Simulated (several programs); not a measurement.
**Many methods on one cell: SiS2 (CdCl2 type)**

SiS2, CdCl2 type, relaxed with r2SCAN+rVV10 in the unnamed code, was computed with several methods. Space group R-3m (No. 166), trigonal; conventional cell a = 3.282 Å, c = 17.796 Å, 18.45 Å³ an atom. Si is surrounded by 6 S at 2.30 Å; S is surrounded by 3 Si at 2.30 Å. (Calculated; spin-unpolarised; the phase may be known or hypothetical.)

```cif
data_structure
_symmetry_space_group_name_H-M 'R-3m:H'
_symmetry_Int_Tables_number 166
_cell_length_a 3.2821
_cell_length_b 3.2821
_cell_length_c 17.7957
_cell_angle_alpha 90.000
_cell_angle_beta 90.000
_cell_angle_gamma 120.000
_cell_volume 166.02
loop_
_atom_site_label
_atom_site_type_symbol
_atom_site_symmetry_multiplicity
_atom_site_Wyckoff_symbol
_atom_site_fract_x
_atom_site_fract_y
_atom_site_fract_z
_atom_site_occupancy
Si1 Si 3 a 0.00000 0.00000 0.00000 1
S1 S 6 c 0.33333 0.66667 0.92630 1
```

Gaps and times are for a single point on this cell; volume and bulk modulus come from each method's own relaxation or energy curve at fixed shape, which is too stiff where a cell has free coordinates or axes. Times are rough, from shared hosts (Arm Neoverse V1; Intel Xeon Processor @ 2.50GHz). A double dagger marks a value from a curve with shape and coordinates held. PM6 (MOPAC), PM7 (MOPAC), GFN1-xTB (tblite), GFN2-xTB (tblite) treat a cluster of cells at its zone centre, which samples few k points: where these miss a band edge, the gap comes out too large for that reason alone. Gaps from k meshes are read at a limited set of points (mesh, symmetry points, PBE's band edges), so each method's own least gap may be somewhat smaller. xTB and the PM methods were fitted mostly to molecules, and can miss a solid's gap by electronvolts. Minimal bases can be far off for gaps. Times of the plane-wave ladder aren't listed, since it ran on unlike processors and cards. Curves at held shape can't give the bulk modulus of a layered or molecular crystal, so none is listed. GLLB-SC's gap includes the derivative discontinuity. G0W0 is at finite bands, cutoff and mesh. d marks a direct gap, i an indirect one (no mark: not told apart), a dash a value that wasn't computed or didn't pass its checks.

```
                               method              kind  gap (eV)  own volume (Å³/atom)  bulk modulus (GPa)  atoms computed  processor time
 light PBE (260 eV and a coarse mesh)  light plane-wave    1.19 i                19.07‡                   –               3          0.81 s
                    GFN1-xTB (tblite)     tight binding      4.80                18.56‡                   –         cluster               –
                                  PBE         semilocal    1.20 i                     –                   –               3               –
                    GFN2-xTB (tblite)     tight binding      3.22                18.24‡                   –         cluster               –
               PBE/single zeta (GPAW)       small basis    1.57 i                     –                   –               3               –
                       PBE/SZV (CP2K)       small basis    2.86 i                     –                   –               3               –
                               r2SCAN         semilocal    1.54 i                     –                   –               3               –
                      PBE/DZVP (CP2K)       small basis    1.23 i                18.87‡                   –               3               –
                          PM7 (MOPAC)    semi-empirical      5.47                19.02‡                   –         cluster               –
                          PM6 (MOPAC)    semi-empirical      5.48                     –                   –         cluster               –
                       GLLB-SC (GPAW)   model potential      2.36                     –                   –               3               –
G0W0@r2SCAN (140 eV screening cutoff)         many-body      2.44                     –                   –               3               –
   G0W0@PBE (210 eV screening cutoff)         many-body      2.29                     –                   –               3               –
```

Against r2SCAN (1.54 eV) and with closed or daggered gaps left aside, the nearest gap at the points sampled is that of PBE/single zeta (GPAW) (+0.03 eV) and the farthest that of PM6 (MOPAC) (+3.94 eV). r2SCAN is only a yardstick of convenience: semilocal gaps usually lie below measured ones, which GLLB-SC and hybrids aim to mend.
